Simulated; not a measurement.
Computed with an electronic-structure code, DFT PBE, scalar-relativistic, plane waves, PAW. Cutoff 420 eV, Γ-centred meshes of about 0.25 Å⁻¹ or finer for metals and 0.3 Å⁻¹ for insulators (2π included), Gaussian smearing. No spin polarisation.

Structures of Hf5Cl2, relaxed with PBE:

A.

Space group P6_3/mmc (No. 194). a = 3.294 Å, b = 3.294 Å, c = 35.263 Å, α = 90.00°, β = 90.00°, γ = 120.00°
```csv
atom,site,symmetry,x,y,z
Hf,4f,3m.,0.3333,0.6667,0.1101
Hf,2c,-6m2,0.3333,0.6667,0.2500
Hf,4e,3m.,0.0000,0.0000,0.1784
Cl,4f,3m.,0.6667,0.3333,0.0592
```

B.

Space group P-3m1 (No. 164). a = 3.253 Å, b = 3.253 Å, c = 17.964 Å, α = 90.00°, β = 90.00°, γ = 120.00°
```
atom  site  symmetry       x       y       z
  Hf    2d       3m. 0.6667  0.3333  0.2817
  Hf    1a      -3m. 0.0000  0.0000  0.0000
  Hf    2d       3m. 0.6667  0.3333  0.8563
  Cl    2d       3m. 0.3333  0.6667  0.3833
```

C.

Space group R-3m:H (No. 166). a = 3.279 Å, b = 3.279 Å, c = 53.337 Å, α = 90.00°, β = 90.00°, γ = 120.00°
```
atom  site  symmetry       x       y       z
  Hf    6c        3m  0.3333  0.6667  0.9062
  Hf    3a       -3m  0.0000  0.0000  0.0000
  Hf    6c        3m  0.6667  0.3333  0.9516
  Cl    6c        3m  0.0000  0.0000  0.8724
```

With PBE the energies per atom relative to A are: B +62 meV, C +29 meV.

Question: Does r2SCAN, as single points on these cells at 500 eV, keep the order?

Answer: The order stays A < C < B.

```csv
cell,group,"coarse PBE screen (meV/atom, to 10)","PBE, fine mesh (meV/atom)",r2SCAN at the PBE cell (meV/atom),r2SCAN pressure (GPa),gap PBE (eV),gap r2SCAN (eV)
A,P6_3/mmc,0,0,0,-1.1,0.00,0.00
B,P-3m1,50,62,79,-0.9,0.00,0.00
C,R-3m,20,29,34,-1.0,0.00,0.00
```

Energies count from A, gaps are read on the mesh, and pressure is positive in compression.

The k mesh leaves some 4 meV/atom of noise in the energy of each metallic cell. These runs have no spin–orbit coupling, which can matter for Hf. With atoms moved at random, A and B came back. C had no clear such test and can be a saddle point.

Wall-clock times with 7 to 14 atoms in the input, where recorded: r2SCAN single point (3 runs), 33 s to 2.5 min each; PBE cell relaxation (3 runs), 2.8 to 11 min each. They ran on one thread of Intel Xeon 6975P-C (Granite Rapids). Launch command: `dft run input.yaml --threads 1 --pin off --max-ram 2560MiB --backend cpu --events-out ev --progress --plain --runs-dir out`. The times give a sense of scale, and aren't a controlled comparison. The hosts were shared, so the times are rough. The program was a development build.
